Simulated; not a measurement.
# A sheet of Mo₂N under strain

A free-standing layer, 3 atoms in a cell of 2.772 × 2.772 Å at 120° (M2X type), 2.82 Å between its outer nuclei, built from a prototype, its stability not tested in these runs. The program: PBE+D3(BJ), PAW, 420 eV, 18×18×1 mesh. It is strained by x per cent equally along both axes, atoms relaxed; y is the tensile stress along x per length. The small cell can't ripple, as a free sheet would under compression.

| x (%) | y (N/m) | vacuum level over E_F (eV) |
| --- | --- | --- |
| -4.0 | -13.93 | 5.15 |
| -2.0 | -5.69 | 5.14 |
| 0.0 | 0.00 | 5.09 |
| 2.0 | 2.57 | 4.99 |
| 4.0 | 5.33 | 4.94 |
| 7.0 | ? | ? |

Question: Fit y = c1 x + c2 x² to the other rows, give the stiffness, and predict the missing row.

Answer: Least squares on the rows shown. y = 2.339 x − 0.2759 x². The stiffness C11 + C12 is 100 c1 = 234 N/m. The two rows next to zero alone give 206 N/m, the better figure for small strains. With a term in x³ added, the coefficient of x becomes 1.951, 17 % less, which shows how far this figure hangs on the form. At x = 7.0 the fit asked for gives 2.85 N/m. The run gave 10.12 N/m, so the fit is 7.27 N/m too low, 30 % of the span of the series, against an rms of 0.55 N/m on the fitted rows. The row lies outside the fitted range. With a term in x³ added, a fit to the same known rows predicts 9.93 N/m, so most of the miss is curvature that the known rows already hold. The parabola turns at x = 4.2, between the two outer rows, which can neither show nor exclude a turn there.

In the withheld run the vacuum level lies 4.91 eV over E_F. Spin polarisation was left out, and a magnetic state may lie lower.

Wall time of the runs with 3 atoms in the input, where recorded: PBE+D3(BJ) relaxation (5 runs), 21 to 32 s each on 2 threads of Arm Neoverse V1; PBE+D3(BJ) cell relaxation, 25 s on 2 threads of Arm Neoverse V2. Launch command: `dft run input.yaml --threads 2 --pin off --max-ram 5120MiB --backend cpu --events-out ev --progress --plain --runs-dir out`. The times give a sense of scale, and aren't a controlled comparison. The hosts were shared, and the program was a development build.
